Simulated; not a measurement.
Structure: an ordered 4-atom cell of RbAgBr2 on the rocksalt lattice (R-3m), at its r2SCAN minimum. The symmetry is R-3m (No. 166, trigonal); conventional cell a = 4.441 Å, c = 21.960 Å, 31.26 Å³ an atom. Rb is surrounded by 6 Br at 3.37 Å; Ag is surrounded by 6 Br at 2.95 Å; Br is surrounded by 3 Ag at 2.95 Å and 3 Rb at 3.37 Å.

The questions ask for values computed with a plane-wave code on this geometry. Values at 0 K without nuclear motion; no magnetic order is allowed, and the phase may be a hypothetical one.

Given (6×6×6 mesh): r2SCAN gives an indirect gap of 2.75 eV, from T to Γ; the least direct gap is 2.86 eV at Γ.

Problem. How does the gap change from r2SCAN to PBE (6×6×6)?

Solution. The PBE gap is indirect, 2.19 eV (T to Γ), below the direct gap of 2.30 eV at Γ. The gap differs by -0.56 eV from r2SCAN's.

Problem. Estimate the gap with PBE+SOC on 6×6×6.

Solution. With PBE+SOC the valence top lies at T and the conduction bottom at Γ, 2.11 eV higher; the smallest vertical gap, at Γ, is 2.24 eV. Spin-orbit coupling itself accounts for -0.07 eV. The gap differs by -0.64 eV from r2SCAN's.

Problem. How does the gap change from r2SCAN to HSE06 (4×4×4)?

Solution. The HSE06 gap is indirect, 3.55 eV (T to Γ), below the direct gap of 3.67 eV at Γ. The gap differs by +0.80 eV from r2SCAN's.

Problem. What does PBE0 give for the gap (4×4×4 mesh)?

Solution. The PBE0 gap is indirect, 4.24 eV (T to Γ), below the direct gap of 4.37 eV at Γ. The gap differs by +1.49 eV from r2SCAN's.

Only the levels marked +SOC include spin-orbit coupling.

Timing: 7 timed runs behind this (inputs of 4 atoms) took 10 s to 3.7 min of wall time each (median 44 s), on 2 threads of Arm Neoverse N1. Among them: PBE band structure, 10 s; r2SCAN single point, 15 s; PBE relaxation, 25 s; r2SCAN relaxation, 61 s; HSE06 single point, 3.5 min; PBE0 single point, 3.7 min. The times give a sense of scale, and aren't a controlled comparison. The hosts were shared, and the program was a development build.
